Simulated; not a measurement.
All numbers below come from DFT PBE, scalar-relativistic, plane waves, PAW. Settings: cutoff 420 eV, Γ-centred meshes spaced at most about 0.3 Å⁻¹, and about 0.25 Å⁻¹ or finer for metals (2π included), Gaussian smearing. No spin polarisation.

All energies are static (0 K, no zero-point motion).

Two forms of Zn3In4O were relaxed alike.

A.

```
Zn In O
1.0
     4.15831    2.40080    2.83027
    -4.15831    2.40080    2.83027
     0.00000   -4.80160    2.83027
Zn In O
3 4 1
Direct
  0.84367 0.23412 0.84367
  0.84367 0.84367 0.23412
  0.23412 0.84367 0.84367
  0.62060 0.62060 0.62060
  0.37513 0.99389 0.37513
  0.37513 0.37513 0.99389
  0.99389 0.37513 0.37513
  0.88398 0.88398 0.88398
```

B.

```
Zn In O
1.0
     4.67415   -5.48387    0.00000
     4.67415    5.48387    0.00000
     0.00000    0.00000    3.28978
Zn In O
3 4 1
Cartesian
  4.6742 0.0000 0.0000
  2.3371 2.7419 1.6449
  2.3371 -2.7419 1.6449
  4.6742 2.9063 0.0000
  7.5636 0.0000 1.6449
  1.7847 0.0000 1.6449
  4.6742 -2.9063 0.0000
  0.0000 0.0000 0.0000
```

Question: Which is lower in energy, and by how much?

Answer: A is lower, by 36 meV/atom. A has space group R3m (No. 160), 21.2 Å³/atom and no gap on its mesh; B has space group Cmmm (No. 65), 21.1 Å³/atom and no gap. Counting In or Zn atoms around O (for each partner element, those within 1.25 times its shortest distance or 1.15 times the sum of covalent radii, where it is the nearest in units of that sum or under 1.3), A has O 4 and B has O 6. In A, Zn is surrounded by 1 O at 2.02 Å, 5 In at 2.93–2.99 Å and 2 Zn at 3.25 Å; In on a site of symmetry 3m is surrounded by 1 O at 2.24 Å, 3 Zn at 2.93 Å and 3 In at 2.99 Å; around O lie 3 Zn at 2.02 Å and 1 In at 2.24 Å; 1 more site not described. In B, around Zn on a site of symmetry mmm lie 2 In at 2.91 Å, 2 Zn at 3.29 Å and 4 In at 3.32 Å; In on a site of symmetry m2m is surrounded by 1 O at 2.58 Å, 5 Zn at 2.86–2.91 Å and 2 In at 3.29 Å; around O lie 4 In at 2.43 Å and 2 In at 2.58 Å; 2 more sites not described. Both come from invented guesses. The lowest form computed isn't among them: it has space group P3m1 (No. 156), 20.9 Å³/atom and lies 47 meV/atom below the best shown.

Cells relaxed within their symmetry can be saddle points. Some types were kept out of the candidates beforehand, so the set may lack a known form.
